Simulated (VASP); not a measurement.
The system is Ru.

```
Ru
1.0
     1.42843    0.82471    1.84458
    -1.42843    0.82471    1.84458
     0.00000   -1.64941    1.84458
Ru
1
Direct
  0.00000 0.00000 0.00000
```

The cell was built by a generator and needn't be a form met in nature.

```yaml
Program: VASP 6.6.1
Task: relaxation of cell and atoms
Functional: r2SCAN
Potentials_or_basis: VASP PAW PBE potentials, release 64 (Ru_pv)
Cutoff: 600 eV
k_mesh: 9 × 9 × 9
Occupations: gaussian, width 0.1 eV
Spin: no spin polarisation
```

At the start: pressure 36.9 GPa; volume 13.04 Å³/atom.

Task: How do energy, volume and symmetry change on relaxing?

Result: Over 13 steps the energy falls by 841.4 meV/atom and the volume is 13.61 Å³/atom (+4.4 %); space group Fm-3m (No. 225, to 0.05 Å).

Step by step:
| step | energy change (eV) | largest force (eV/Å) | pressure (GPa) | volume (Å³) |
| --- | --- | --- | --- | --- |
| 1 | 0.0000 | 0.0000 | 36.93 | 13.04 |
| 2 | 0.3129 | 0.0000 | -45.53 | 18.74 |
| 3 | -0.5946 | 0.0000 | -27.54 | 15.31 |
| 4 | -0.6009 | 0.0000 | -24.40 | 15.12 |
| 5 | -0.1792 | 0.0000 | 55.75 | 12.36 |
| 6 | -0.8252 | 0.0000 | -10.06 | 14.06 |
| 7 | -0.8265 | 0.0000 | -8.83 | 14.01 |
| 8 | -0.8267 | 0.0000 | -8.33 | 13.98 |
| 9 | -0.7978 | 0.0000 | 17.67 | 12.99 |
| 10 | -0.8414 | 0.0000 | 0.09 | 13.61 |
| 11 | -0.8414 | 0.0000 | 0.35 | 13.60 |
| 12 | -0.8414 | 0.0000 | -0.30 | 13.62 |
| 13 | -0.8414 | 0.0000 | -0.02 | 13.61 |

Final structure:
```xyz
1
Lattice="1.3401 0.7737 2.1879 -1.3401 0.7737 2.1879 0.0000 -1.5474 2.1879" Properties=species:S:1:pos:R:3 pbc="T T T"
Ru    0.0000    0.0000    0.0000
```

Caveat: the PAW data sets were made with another functional, which shifts forces and pressure a little.

Time and hardware: the r2SCAN cell relaxation behind this took 3.8 min on one MPI rank of Intel Xeon 6975P-C (Granite Rapids). Launch command: `mpirun -np 1 vasp_std > vasp.out`. The host was shared, so the time is rough.
